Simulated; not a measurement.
**Sn and Ge on the sites of rock salt: ordering energies of SnGe₃Te₄**

Method: DFT PBE, scalar-relativistic, plane waves, PAW. All cells share a 420 eV cutoff and Γ-centred k meshes spaced at most about 0.3 Å⁻¹ (about 0.25 or finer for metals, 2π included). No spin polarisation.

These are static total energies at zero pressure. Each row is a relaxed arrangement of Sn and Ge on shared sites of the rock salt type. The column n gives the unlike atoms among the 12 nearest shared sites, averaged over those sites; energies count from the lowest row.

```json
{"row": "1", "space group": "P4/mmm (No. 123)", "source": "invented", "atoms": "8", "n (of 12)": "4.00", "V (Å³/atom)": "28.66", "gap on mesh (eV)": "0", "ΔE (meV/atom)": "?"}
{"row": "2", "space group": "R3m (No. 160)", "source": "invented", "atoms": "8", "n (of 12)": "6.00", "V (Å³/atom)": "29.96", "gap on mesh (eV)": "0.14", "ΔE (meV/atom)": "0.0"}
{"row": "3", "space group": "I4/mmm (No. 139)", "source": "invented", "atoms": "8", "n (of 12)": "6.00", "V (Å³/atom)": "28.64", "gap on mesh (eV)": "0", "ΔE (meV/atom)": "15.6"}
```

The cell of row 1:

```
Sn Ge Te
1.0
     4.32987    0.00000    0.00000
     0.00000    4.32987    0.00000
     0.00000    0.00000   12.23048
Sn Ge Te
1 3 4
Cartesian
  2.1649 2.1649 0.0000
  0.0000 0.0000 9.1223
  2.1649 2.1649 6.1152
  0.0000 0.0000 3.1081
  0.0000 0.0000 6.1152
  2.1649 2.1649 3.1492
  0.0000 0.0000 0.0000
  2.1649 2.1649 9.0813
```

Question: Estimate the missing energy, and say where the row ranks.

Answer: 16.6 meV/atom, level, within the noise, with row 3, the highest. The count n alone doesn't order these rows. Rows 2 and 3 share n and still differ by 15.6 meV/atom, so farther pairs, strain or a change of electronic state count too. Row 1: Sn has 6 Te at 3.06–3.15 Å; Ge on a site of symmetry 4mm has 6 Te at 3.01–3.11 Å; Ge on a site of symmetry 4/mmm has 6 Te at 2.97–3.06 Å; Te on a site of symmetry 4/mmm has 6 Ge at 3.01–3.06 Å; 2 more sites not described.

These runs have no spin–orbit coupling, which can matter for Te. Kohn–Sham gaps at this level usually fall short of measured ones. The missing spin–orbit coupling can work the other way here. The zero gap of I4/mmm may come from the functional, which often closes small gaps, or the cell may be a true semimetal. Only small cells were tried; in real samples the shared sites are often disordered. Some structure types and database cells were kept out of the candidates from the start, so a known form may be missing.

Timing: 3 of the runs behind this (PBE cell relaxation; inputs of 8 atoms) took 56 s to 1.7 min of wall time each, on one thread of Intel Xeon 6975P-C (Granite Rapids). Launch command: `dft run input.yaml --threads 1 --pin off --max-ram 2560MiB --backend cpu --events-out ev --progress --plain --runs-dir out`. The hosts were shared, and the program was a development build.
